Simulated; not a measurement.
The elements of this relaxed trial crystal are hidden behind letters.

```
lattice vectors (Å)
   4.1888    0.0000    0.0000
   0.0000    4.1888    0.0000
   0.0000    0.0000    2.8120
fractional positions
X 0.0000 0.0000 0.0000
Z 0.5000 0.5000 0.0000
Q 0.5000 0.0000 0.5000
Q 0.0000 0.5000 0.5000
```

Level of theory: DFT PBE, scalar-relativistic, plane waves, PAW. Plane waves to 420 eV, a 12×12×16 mesh through Γ for the 4-atom cell and 0.10 eV Gaussian smearing; no spin polarisation.

```
Space group                                 : P4/mmm (No. 123)
Conventional cell                           : a = 4.189 Å, c = 2.812 Å
Volume per atom                             : 12.33 Å³
Density                                     : 8.40 g/cm³
Energy over the elements                    : −1.36 eV/atom
Gap on the 12×12×16 mesh of the 4-atom cell : 0 eV (a metal)
```

Energies are uncorrected and count from the elements' standard states at the same level.

Question: X is an s-block element of period 4, Z is a d-block element of period 6 and Q is a p-block element of period 2. Which elements are they?

Answer: X = K, Z = Hf, Q = O, so the formula is KHfO2. Density times volume gives a mean mass of 8.40 × 12.33/1.6605 = 62.4 u per atom, and this set has 62.4 u. Around K lie 8 O at 2.52 Å, 2 K at 2.81 Å, 4 Hf at 2.96 Å and 8 Hf at 4.08 Å; Hf is surrounded by 8 O at 2.52 Å, 2 Hf at 2.81 Å, 4 K at 2.96 Å and 8 K at 4.08 Å; O has 4 Hf at 2.52 Å, 4 K at 2.52 Å and 6 O at 2.81–2.96 Å. Other sets within the hints have nearly the same mass, so mass alone doesn't settle it; this one was computed.

Spin–orbit coupling, which can matter for Hf, is left out. An odd number of electrons in the primitive cell allows no gap without spin; a larger cell or a magnetic state could open one. A structure relaxed within its symmetry needn't be a true minimum. Another cell of KHfO2 relaxed alike, in Pmmm, lies 1.00 eV/atom lower, so this cell isn't the stable form at this level.

Wall time of the runs with 4 atoms in the input, where recorded: PBE single point, 2.8 s; PBE cell relaxation (4 runs), 10 s to 2.4 min each. They ran on one thread of Intel Xeon Platinum 8259CL (Skylake/Cascade Lake). Launch command: `dft run input.yaml --threads 1 --pin off --max-ram 2560MiB --backend cpu --events-out ev --progress --plain --runs-dir out`. Each time covers all that its run computed. The hosts were shared with other jobs. The program was a development build.
